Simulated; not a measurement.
Theory: DFT PBE, scalar-relativistic, plane waves, PAW. All cells share a 420 eV cutoff and Γ-centred k meshes spaced at most about 0.3 Å⁻¹ (about 0.25 or finer for metals, 2π included). Spin is collinear in cells that carry moments; the others ran without spin or lost their moments.

These are static total energies at zero pressure.

Question: Order these relaxed structures of Mg3NiS4 by energy, lowest first, with the energy over the lowest of them.
A.
(parallel moments up to 1.3 μB)
```cif
data_structure
_symmetry_space_group_name_H-M 'P-43m'
_symmetry_Int_Tables_number 215
_cell_length_a 5.5811
_cell_length_b 5.5811
_cell_length_c 5.5811
_cell_angle_alpha 90.000
_cell_angle_beta 90.000
_cell_angle_gamma 90.000
_cell_volume 173.84
loop_
_atom_site_label
_atom_site_type_symbol
_atom_site_symmetry_multiplicity
_atom_site_Wyckoff_symbol
_atom_site_fract_x
_atom_site_fract_y
_atom_site_fract_z
_atom_site_occupancy
Mg1 Mg 3 d 0.50000 0.00000 0.00000 1
Ni1 Ni 1 b 0.50000 0.50000 0.50000 1
S1 S 4 e 0.73827 0.26173 0.73827 1
```

B.
(no moments)
```cif
data_structure
_symmetry_space_group_name_H-M 'Pm-3m'
_symmetry_Int_Tables_number 221
_cell_length_a 5.1102
_cell_length_b 5.1102
_cell_length_c 5.1102
_cell_angle_alpha 90.000
_cell_angle_beta 90.000
_cell_angle_gamma 90.000
_cell_volume 133.45
loop_
_atom_site_label
_atom_site_type_symbol
_atom_site_symmetry_multiplicity
_atom_site_Wyckoff_symbol
_atom_site_fract_x
_atom_site_fract_y
_atom_site_fract_z
_atom_site_occupancy
Mg1 Mg 3 c 0.50000 0.00000 0.50000 1
Ni1 Ni 1 a 0.00000 0.00000 0.00000 1
S1 S 3 d 0.00000 0.50000 0.00000 1
S2 S 1 b 0.50000 0.50000 0.50000 1
```

Answer: B (0 meV/atom), A (38 meV/atom). Forms: B Pm-3m; A P-43m. Counting S atoms around Mg and Ni (those within 1.25 times the shortest such distance or 1.15 times the sum of covalent radii, 1.27 where that leaves under three): B has Mg 6, Ni 6; A has Mg 4, Ni 4. Both come from invented guesses. The lowest form computed isn't among them: it has Mg and Ni ordered on rock salt sites, space group I4/mmm (No. 139), 16.7 Å³/atom and lies 8 meV/atom below the best shown.

No Hubbard U is applied to the 3d shell of Ni. The magnetic state reached may not be the lowest. Cells relaxed within their symmetry can be saddle points. Some structure types and database cells were kept out of the candidates from the start, so a known form may be missing.
